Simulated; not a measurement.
System: KBr (rock salt type), 2 atoms in the cell.

```xyz
2
Lattice="0.0000 3.3500 3.3500 3.3500 0.0000 3.3500 3.3500 3.3500 0.0000" Properties=species:S:1:pos:R:3 pbc="T T T"
K     0.0000    0.0000    0.0000
Br    3.3500    3.3500    3.3500
```

Code and potentials: all-electron LAPW. Settings of the plain PBE run: k-mesh 6×6×6 Γ-centred; Fermi–Dirac smearing of 0.02 eV; no spin polarisation.

One run gave:

- Pressure: 0.03 GPa
- Gap on the mesh: 4.32 eV

**Question.** Which level of theory was it?
A. PBE with spin–orbit coupling
B. PBE
C. r²SCAN

**Answer.** B. All runs:

```
                       level  pressure (GPa)  gap (eV)
                         PBE            0.03      4.32
PBE with spin–orbit coupling            0.04      4.16
                      r²SCAN           -0.60      4.95
```

Semilocal functionals give gaps that mostly lie well below measured ones.
